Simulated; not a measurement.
**Structures of AlGaSbN: which is lowest?**

Plane-wave DFT with scalar-relativistic PAW potentials, cutoff 420 eV, Γ-centred meshes chosen by cell and gap, Gaussian smearing with energies taken to zero width. Every cell was relaxed (cell and atoms) in a run of its own, within the symmetry of its start. Functional: PBE.

Relaxed structures (starts from databases or built by putting these elements on another compound's sites):
A. P3m1, 4 atoms in the computed cell, a = 3.699 Å, c = 6.596 Å; sites (symmetry × multiplicity) Al 3m. × 1, Ga 3m. × 1, Sb 3m. × 1, N 3m. × 1; start: built
B. Pmm2, 4 atoms in the computed cell, a = 3.194 Å, b = 4.095 Å, c = 5.826 Å; sites (symmetry × multiplicity) Al mm2 × 1, Ga mm2 × 1, Sb mm2 × 1, N mm2 × 1; start: built

**Question.** Rank them by energy. Could pressure change the order?

**Answer.**
| structure | group | E − E(lowest) (meV/atom) | V (Å³/atom) | gap on mesh (eV) |
| --- | --- | --- | --- | --- |
| B | Pmm2 | 0.0 | 19.05 | 0.00 |
| A | P3m1 | 211 | 19.54 | 0.00 |

B is lowest, 211 meV/atom under A. The lowest is also the densest of these, so pressure wouldn't bring one of the others in at first order. Other structures may lie lower than all of these, and vibrations aren't counted.

Spin-orbit coupling is left out, which matters for the bands of heavy elements.

Cost: of two timed runs behind this (PBE cell relaxation; inputs of 4 atoms), the shorter needed 46 s of wall time and the longer 7.4 min, on 2 threads of Arm Neoverse V2 or Intel Xeon Platinum 8259CL (Skylake/Cascade Lake). Launch command: `dft run input.yaml --threads 2 --pin off --max-ram 7168MiB --backend cpu --events-out ev --progress --plain --runs-dir out`. The hosts were shared with other jobs. The program was a development build.
